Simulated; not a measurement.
Method: DFT PBE, scalar-relativistic, plane waves, PAW. Settings: cutoff 420 eV, Γ-centred meshes spaced at most about 0.3 Å⁻¹ (2π included), Gaussian smearing. No spin polarisation.

All energies are static (0 K, no zero-point motion).

Two relaxed structures of Sc2Al3N5:

A.

```xyz
10
Lattice="1.5101 0.8718 12.2472 -1.5101 0.8718 12.2472 0.0000 -1.7437 12.2472" Properties=species:S:1:pos:R:3 pbc="T T T"
Sc    0.0000    0.0000   33.0954
Sc    0.0000    0.0000    3.6461
Al    0.0000    0.0000   11.0758
Al    0.0000    0.0000   18.3708
Al    0.0000    0.0000   25.6657
N     0.0000    0.0000   22.1878
N     0.0000    0.0000    7.2641
N     0.0000    0.0000   29.4774
N     0.0000    0.0000   14.5537
N     0.0000    0.0000    0.0000
```

B.

```xyz
10
Lattice="-1.5222 1.5222 10.6152 1.5222 -1.5222 10.6152 1.5222 1.5222 -10.6152" Properties=species:S:1:pos:R:3 pbc="T T T"
Sc    0.0000    0.0000   12.7936
Sc    0.0000    0.0000    8.4368
Al    0.0000    0.0000    0.0000
Al    0.0000    0.0000    4.3042
Al    0.0000    0.0000   16.9262
N     0.0000    0.0000    2.1629
N     0.0000    0.0000   14.9681
N     0.0000    0.0000    6.2623
N     0.0000    0.0000   19.0676
N     0.0000    0.0000   10.6152
```

Problem. Which is lower in energy, and by how much?

Solution. A is lower, by 62 meV/atom. A has Sc and Al ordered on rock salt sites, space group R-3m (No. 166), 9.7 Å³/atom and a gap of 0.93 eV on its mesh; B has Sc and Al ordered on rock salt sites, space group I4/mmm (No. 139), 9.8 Å³/atom and a gap of 0.74 eV. Counting N atoms around Al and Sc (those within 1.25 times the shortest such distance or 1.15 times the sum of covalent radii, 1.27 where that leaves under three; a plus sign parts nearer from farther groups; a slash parts the counts of unlike sites), A has Sc 6, Al 6 and B has Sc 6, Al 1+5/6. Both come from invented guesses.

Kohn–Sham gaps at this level usually fall short of measured ones. Cells relaxed within their symmetry can be saddle points.
